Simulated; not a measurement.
Input

```yaml
crystal:
  lattice:
    - [-1.7771531594, 1.7771531594, 1.7771531594]
    - [1.7771531594, -1.7771531594, 1.7771531594]
    - [1.7771531594, 1.7771531594, -1.7771531594]
  atoms:
    - { symbol: Hg, position: [0.0, 0.0, 0.0] }
hamiltonian:
  xc: lda
  pseudopotentials:
    kind: paw
    paw:
      Hg: "pseudopotentials/Hg.paw"
basis:
  ecutwfc: 420
  fft_grid_basis: typed
kpoints:
  mp_grid: { grid: [20, 20, 20], shift: [0, 0, 0] }
magnetization:
  spin_polarized: false
scf:
  occupations: { method: fermi_dirac, width: 0.1 }
```

Output

```
Warning: the record states the generating functional pbe (its physics header spells it `PBE`), which answers neither for hamiltonian.xc's functional nor for the lda family's — results may be inconsistent (PPs are generated against a specific XC)
Engine: dft, aarch64-unknown-linux-gnu
Pseudopotentials: kind: paw
Pseudopotential: Hg, paw, valence charge 20, recommended cutoff 420 eV (normal) 
Functional definition: SPW92
  exchange = slater_x
  correlation = pw_c
Crystal: 1 atoms, lattice volume = 22.451 Å³
Basis set: ecut = 420 eV, 429 PW (Γ)
Bands: 14, of which v1, the nominal top of the filled ones, is band 10 counted from 1 (9 counted from 0)
Symmetry: 48 space group operations
Space group: Im-3m (ITA 229), of the structure as read, at distance tolerance 2.8e-5 Å
k-points: 256 of 8000
Non-local potential: Hg, projectors of the file, l = 0: 3, l = 1: 2, l = 2: 2, l = 3: 1
PAW form: soft (Blöchl's): semilocal exchange-correlation on the pseudo side does not see the compensation charge
PAW frozen core: Hg, regenerated for the run's functional, and the local potential with it (the file was generated under x = pbe(κ = 0.804, μ = 0.2195149727645171), c = pbe(β = 0.06672455060314922))
PAW one-centre angular grid: Hg, 590 points (default); XC on 64 Gauss nodes
Initial density: superposition of atomic densities (neutral atoms: chi_scale 0, normalization atom), corrected by the library's trained network
Initial wavefunctions: pseudopotential atomic-orbital guess
Functional: x = slater, c = lda
SCF iter   1: F=—  HF=-13522.412960 eV  |F-HF|=—  |Δ(HF+E_count)|=         —  Δρ=5.97e-3  dr2=4.26e-3  ethr=1.77e-3  ⟨swp⟩=4.9  Hψ=18191  notcnv=0
SCF iter   2: F=—  HF=-13522.411981 eV  |F-HF|=—  |Δ(HF+E_count)|=   9.79e-4  Δρ=2.91e-3  dr2=6.87e-4  ethr=2.13e-5  ⟨swp⟩=2.2  Hψ=6968  notcnv=0
SCF iter   3: F=—  HF=-13522.411814 eV  |F-HF|=—  |Δ(HF+E_count)|=   1.66e-4  Δρ=6.82e-4  dr2=2.89e-5  ethr=3.44e-6  ⟨swp⟩=2.1  Hψ=4841  notcnv=0
SCF iter   4: F=—  HF=-13522.411813 eV  |F-HF|=—  |Δ(HF+E_count)|=   1.84e-6  Δρ=7.27e-5  dr2=1.16e-6  ethr=1.44e-7  ⟨swp⟩=1.5  Hψ=4557  notcnv=0
iter 5 did not close the SCF: its close was put off for the readings that it lacked (scf_convergence_deferred on its scf_iter line)
SCF iter   5: F=-13522.411813 eV  HF=-13522.411813 eV  |F-HF|=1.16e-8  |Δ(HF+E_count)|=   9.06e-8  Δρ=2.25e-5  dr2=7.47e-8  ethr=5.81e-9  ⟨swp⟩=2.4  Hψ=5395  notcnv=0
SCF iter   6: F=-13522.411813 eV  HF=-13522.411813 eV  |F-HF|=8.73e-10  |Δ(HF+E_count)|=   1.74e-9  Δρ=2.76e-6  dr2=1.89e-9  ethr=3.73e-10  ⟨swp⟩=1.0  Hψ=10497  notcnv=0
SCF 1 converged in 6 iterations: F = -13522.411813 eV  dr2 = 1.89e-9
SCF converged after 6 iterations
Free energy (F): -13522.411813 eV
Harris-Foulkes:  -13522.411813 eV  (|F-HF|=8.73e-10)
Internal energy: -13522.404258 eV  (E = F + TS)
E sigma→0 (E₀):  -13522.408036 eV
Entropy (-TS):   -0.007554 eV (-7.554 meV/atom)
Fermi energy:    15.363805 eV
--- Per-component energies (eV) ---
  E_band       = -375.777993
  E_kinetic    = 605.437502
  E_local      = -2419.676938  (includes V_loc(G=0)·N_el)
  E_nonlocal   = 80.206759
  E_hartree    = 1034.894190
  E_xc         = -219.538959
  E_vxc        = -262.744353  (∫ρ·V_xc dr)
  E_paw        = -9655.561193  (= ΣΔE_a)
  E_vpaw       = -448.787530  (= ΣTr[D̂ρ^β])
  E_aug_tail   = 0.000843  (compensation charges beyond the density's cutoff)
  E_ewald      = -2948.742555
  E_core_change = 0.576093  (= ΣΔE_core)
  E_smearing   = -0.007554  (= −TS)
  E_closure    = -0.000000  (closes the sum)
  Σ components = -13522.411813   (vs F -13522.411813, Δ=0.00e0)
```

Timing: the run behind this took 1.6 s on 2 threads of Arm Neoverse V2. The host was shared, so the time is rough. The program was a development build.
